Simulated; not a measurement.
**Quadrupolar parameters in Ti4AlN3**

The cell is an entry of the Crystallography Open Database (COD), its atoms then relaxed with PBE in this cell.

```cif
data_Ti4AlN3
_symmetry_space_group_name_H-M 'P6_3/mmc'
_symmetry_Int_Tables_number 194
_cell_length_a 2.9910
_cell_length_b 2.9910
_cell_length_c 23.3960
_cell_angle_alpha 90.000
_cell_angle_beta 90.000
_cell_angle_gamma 120.000
loop_
_atom_site_label
_atom_site_type_symbol
_atom_site_symmetry_multiplicity
_atom_site_Wyckoff_symbol
_atom_site_fract_x
_atom_site_fract_y
_atom_site_fract_z
Ti1 Ti 4 e 0.0000 0.0000 0.1544
Ti5 Ti 4 f 0.3333 0.6667 0.0539
Al Al 2 c 0.3333 0.6667 0.2500
N11 N 2 a 0.0000 0.0000 0.0000
N13 N 4 f 0.6667 0.3333 0.1057
```

One atom of each set is listed.

All values are calculated (DFT, r2SCAN, plane waves and PAW, scalar-relativistic, 500 eV cutoff, Γ-centred 14×14×2 k-points, Fermi–Dirac smearing 0.05 eV), not measured.

C_Q = eQV_zz/h, which is 24.18 MHz for Q = 1 b and V_zz = 10²¹ V/m²; η = (V_xx − V_yy)/V_zz.

49Ti: I = 7/2, Q = 247.0 mb; 27Al: I = 5/2, Q = 146.6 mb; ¹⁴N: I = 1, Q = 20.44 mb. Nuclear quadrupole moments: year-2017 set (Pyykkö).

| site | atoms | first shell | V_zz (10²¹ V/m²) | η | C_Q (MHz) |
| --- | --- | --- | --- | --- | --- |
| Ti1 | 4 | 3 N at 2.07 Å | 1.33 | 0.00 | 7.94 |
| Ti5 | 4 | 6 N at 2.11–2.14 Å | -0.48 | 0.00 | -2.87 |
| Al | 2 | 6 Ti at 2.83 Å | -4.09 | 0.00 | -14.5 |
| N11 | 2 | 6 Ti at 2.14 Å | -0.30 | 0.00 | -0.151 |
| N13 | 4 | 6 Ti at 2.07–2.11 Å | 0.16 | 0.00 | 0.079 |

An axis of threefold or higher order runs through Ti1, Ti5, Al, N11 and N13, so V_zz lies along it and η is zero.

The run finds no gap above 0.1 eV (a metal, or nearly one), so the gradients can move by 10 % or more with the k-mesh. With these PAW files V_zz is typically within 2 to 3 % of all-electron values, but misses above 10 % occur on Al.

Cost: the run behind this (16 atoms in its input) took 27 s (wall time) on 4 threads of Intel Xeon Platinum 8259CL (Skylake/Cascade Lake), with a peak memory of 1.6 GiB. Command: `dft run input.yaml --threads 4 --pin off --max-ram 8192MiB --backend cpu --events-out ev --progress --plain --runs-dir out`. The host was shared with other jobs. The program was a development build.
